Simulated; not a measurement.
What DFT gives for CsCrI3

```
CELL_PARAMETERS angstrom
4.10402 7.03206 -0.02064
-4.12576 7.04461 -0.00677
-0.01189 -0.01357 7.16332
ATOMIC_POSITIONS crystal
I 0.15695 0.68741 0.27012
I 0.33102 0.84042 0.78529
I 0.15375 0.15756 0.26681
I 0.83084 0.33067 0.76458
I 0.68277 0.16731 0.27019
I 0.83998 0.84210 0.77616
Cr 0.99616 0.00762 0.99072
Cr 0.00556 0.98728 0.48374
Cs 0.32454 0.32948 0.74532
Cs 0.64786 0.67093 0.26786
```

The numbers come from plane-wave PAW DFT: PBE, no spin polarisation, 420 eV, 3×3×3 (shifted by 0.5, 0.5, 0 steps) k points, fermi-dirac occupations (width 0.1 eV). Nothing was relaxed.

(1) Is it stable against the elements?

(2) Metal or insulator?

(3) Is the cell too large or too small?

(4) Which atom feels the largest force, and which way?

(5) What do density and ELF say about some of the short contacts?

Origin: a cell with some sites substituted, so it need not be a known compound. Caveats: no spin polarisation, so a magnetic state may lie lower; the Fermi level lies in a narrow band between gaps, which spin or distortion may split.

Answers

(1) -0.41 eV an atom against the elements' usual phases (free molecules for gases, crystals otherwise, with no correction for O₂ or N₂), so it is bound against them; other compounds may still compete. Relaxing would lower it.

(2) It is a metal on this mesh, though the bands barely overlap, with about 19 states/eV a cell as the mean within 0.25 eV of the Fermi level, mostly Cr d (91 %).

(3) The pressure is -2.0 GPa (compression positive), so with the atoms held at these fractions the cell would first shrink; the forces are large, so a full relaxation may end otherwise. The principal stresses -3.3, -1.6, -1.1 GPa differ, so its shape would change too.

(4) The largest is on I2: 0.87 eV/Å, components (-0.69, -0.47, -0.25). It makes 49° with the line to a nearest neighbour, Cr7 at 2.80 Å.

(5) I–Cr at 2.63 Å: least valence density 0.36 e/Å³ and ELF 0.21 there. Cs–I at 3.93 Å: least valence density 0.05 e/Å³ and ELF 0.05 there. These are pseudo-fields; inside the PAW spheres they differ from the all-electron ones.

Run time: the run behind this (10 atoms in its input) took 90 s (wall time) on 2 threads (processor not recorded). The program was a development build.
